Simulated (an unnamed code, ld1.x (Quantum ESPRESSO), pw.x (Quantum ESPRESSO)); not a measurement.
## osmium: does the RRKJ potential hold in the solid?

Os, norm-conserving RRKJ (Kleinman–Bylander form), made with ld1.x (Quantum ESPRESSO) 7.5 (LDA (PW92), scalar-relativistic). Core [Xe] 4f14, reference 5d6 6s1 6p1. Waves: 6p (bound): rc 3.65 bohr; 5d (bound): rc 1.95 bohr; 6s (bound): rc 2.30 bohr. Local part: the s channel. Core correction: none. rho0 = 0.001.

Crystal test: bcc Os in pw.x 7.5, no spin, 15³ k-points, Fermi–Dirac smearing 0.01 Ry, cutoffs 50/200 Ry. The reference is all-electron LAPW (unnamed code) with the same functional, mesh and smearing; V0 and B0 come from Birch–Murnaghan fits to the pressures at five volumes. Errors are pseudo minus all-electron; Δ is the rms difference of the E(V) curves that follow from these fits, minima aligned, over ±6 % about the mean V0. Mesh and smearing are coarse, so the numbers serve the comparison and aren't converged zero-temperature values; the lattice is a test structure that the element need not adopt.

| V (Å³/atom) | P all-electron (GPa) | P pseudo (GPa) |
| --- | --- | --- |
| 13.446 | 22.98 | 31.37 |
| 13.800 | 10.70 | 18.33 |
| 14.154 | 0.06 | 7.01 |
| 14.508 | -9.16 | -2.81 |
| 14.862 | -17.13 | -11.33 |

All-electron: a0 = 3.048 Å (V0 = 14.16 Å³/atom), B0 = 395.3 GPa.

Pseudopotential: mean pressure error (GPa): +7.02; a0 (Å): 3.065; a0 error (%): +0.57; B0 error (%): -1.8; Δ (meV/atom): 21.1. The largest radius (3.65 bohr) exceeds half the bond length (2.49 bohr), so the spheres overlap, which is one possible source of error among others. This is a poor potential for the solid.

Question: At the middle volume, how do free energy and pressure move when the wave cutoff is lowered (ecutrho kept at four times it)?

Answer:

```tsv
cutoff (Ry)	shift of F (meV/atom)	shift of P (GPa)
22	+3124.6	-148.65
30	+210.0	-18.59
40	+1.3	-0.02
```

The run at the middle volume (120 k-points, 7 iterations) took about 8.6 s on one core of a shared host (Neoverse-V1, 32 threads, 247 GiB, load 8).
